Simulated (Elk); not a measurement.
## Band table of a virtual crystal with nuclear charges 80.70

```
cell (Å)
  0.0000 2.3870 2.3870
  2.3870 0.0000 2.3870
  2.3870 2.3870 0.0000
atom  nuclear charge  fractional position
  1  80.70  0.0000 0.0000 0.0000
```

The cell is a prototype at a set volume, not relaxed; it needn't be the stable phase.

Computed with Elk 11.2.3 (with local patches); functional PBEsol, scalar-relativistic. Settings: a Γ-centred 14×14×14 k mesh, Fermi–Dirac smearing of 0.082 eV, R·Kmax = 7.5, lmax = 8, sphere radii Z=80.70 2.60 bohr, no spin polarisation. Methods: all-electron APW+lo with Dirac cores.

This run: fcc structure.

Fractional nuclear charges stand for the mean of neighbouring elements (virtual-crystal approximation).

Spin–orbit coupling is left out of the bands (the Dirac cores keep it), which matters for the heavy atoms. Elk's basis wasn't converged run by run.

Path points, in fractions of the reciprocal vectors: Γ (0.000, 0.000, 0.000), X (0.500, 0.000, 0.500), U (0.625, 0.250, 0.625), K (0.375, 0.375, 0.750), L (0.500, 0.500, 0.500), W (0.500, 0.250, 0.750). The distance column jumps between branches of the path. Levels in eV from the Fermi level; bands 4 to 12, counted from the lowest band of the run. The gap is zero.

```
# k(1/Å) point b4 b5 b6 b7 b8 b9 b10 b11 b12
0.000 Γ -10.12 -10.12 -10.12 -9.82 -9.76 -9.76 11.46 11.46 11.46
0.188 - -10.14 -10.09 -10.09 -9.79 -9.74 -9.65 10.69 10.75 10.75
0.376 - -10.21 -9.99 -9.99 -9.89 -9.70 -9.16 9.24 9.33 9.33
0.564 - -10.31 -10.05 -9.86 -9.86 -9.64 -8.35 7.44 7.86 7.86
0.752 - -10.42 -10.22 -9.69 -9.69 -9.57 -7.22 5.15 6.57 6.57
0.940 - -10.51 -10.37 -9.52 -9.52 -9.51 -5.80 2.66 5.57 5.57
1.128 - -10.58 -10.48 -9.46 -9.40 -9.40 -4.11 0.26 4.93 4.93
1.316 X -10.60 -10.51 -9.47 -9.36 -9.36 -2.58 -1.51 4.71 4.71
1.471 - -10.57 -10.47 -9.48 -9.39 -9.36 -2.58 -1.35 3.86 4.85
1.626 - -10.51 -10.36 -9.54 -9.52 -9.40 -2.60 -0.89 2.37 5.27
1.781 U -10.45 -10.19 -9.69 -9.63 -9.46 -2.82 -0.17 1.14 5.94
2.587 K -10.45 -10.19 -9.69 -9.63 -9.46 -2.82 -0.17 1.14 5.94
2.762 - -10.35 -9.98 -9.87 -9.73 -9.53 -3.62 0.65 0.90 6.95
2.936 - -10.26 -10.03 -9.81 -9.81 -9.64 -4.90 1.14 2.20 8.17
3.111 - -10.17 -10.14 -9.86 -9.75 -9.72 -6.27 2.28 3.68 9.55
3.285 - -10.18 -10.10 -9.86 -9.86 -9.71 -7.49 3.87 5.32 10.92
3.460 - -10.18 -10.07 -9.97 -9.83 -9.73 -8.50 5.81 7.07 11.88
3.634 - -10.15 -10.07 -10.05 -9.79 -9.74 -9.24 7.98 8.90 11.91
3.809 - -10.13 -10.10 -10.10 -9.77 -9.76 -9.68 10.18 10.62 11.60
3.983 Γ -10.12 -10.12 -10.12 -9.82 -9.76 -9.76 11.46 11.46 11.46
4.173 - -10.13 -10.09 -10.09 -9.76 -9.76 -9.66 9.66 11.30 11.30
4.363 - -10.20 -10.05 -10.05 -9.74 -9.74 -9.14 6.75 10.88 10.88
4.553 - -10.30 -10.03 -10.03 -9.67 -9.67 -8.27 3.87 10.33 10.33
4.743 - -10.40 -10.07 -10.07 -9.58 -9.58 -7.08 1.19 9.79 9.79
4.933 - -10.46 -10.10 -10.10 -9.48 -9.48 -5.61 -1.19 9.40 9.40
5.123 L -10.49 -10.11 -10.11 -9.45 -9.45 -4.42 -2.68 9.25 9.26
5.278 - -10.45 -10.12 -10.08 -9.49 -9.45 -4.36 -2.53 8.27 8.87
5.433 - -10.36 -10.15 -9.99 -9.60 -9.46 -4.18 -2.10 6.44 7.70
5.589 - -10.26 -10.19 -9.86 -9.76 -9.46 -3.85 -1.43 4.55 6.23
5.744 - -10.22 -10.17 -9.90 -9.74 -9.44 -3.38 -0.58 2.84 4.78
5.899 - -10.23 -10.09 -10.02 -9.69 -9.38 -2.83 0.35 1.51 3.48
6.054 W -10.22 -10.06 -10.06 -9.67 -9.34 -2.54 0.95 0.95 2.77
6.218 - -10.29 -10.28 -9.82 -9.64 -9.35 -2.55 -0.04 2.07 2.96
6.383 - -10.46 -10.39 -9.59 -9.56 -9.35 -2.56 -0.82 3.23 3.52
6.547 - -10.56 -10.47 -9.49 -9.41 -9.35 -2.57 -1.33 4.25 4.27
6.712 X -10.60 -10.51 -9.47 -9.36 -9.36 -2.58 -1.51 4.71 4.71
```

Timing: the Elk run behind this took 27 s (wall time) on one thread of Arm Neoverse N1. The command was `OMP_NUM_THREADS=1 elk`. The host was shared with other jobs.
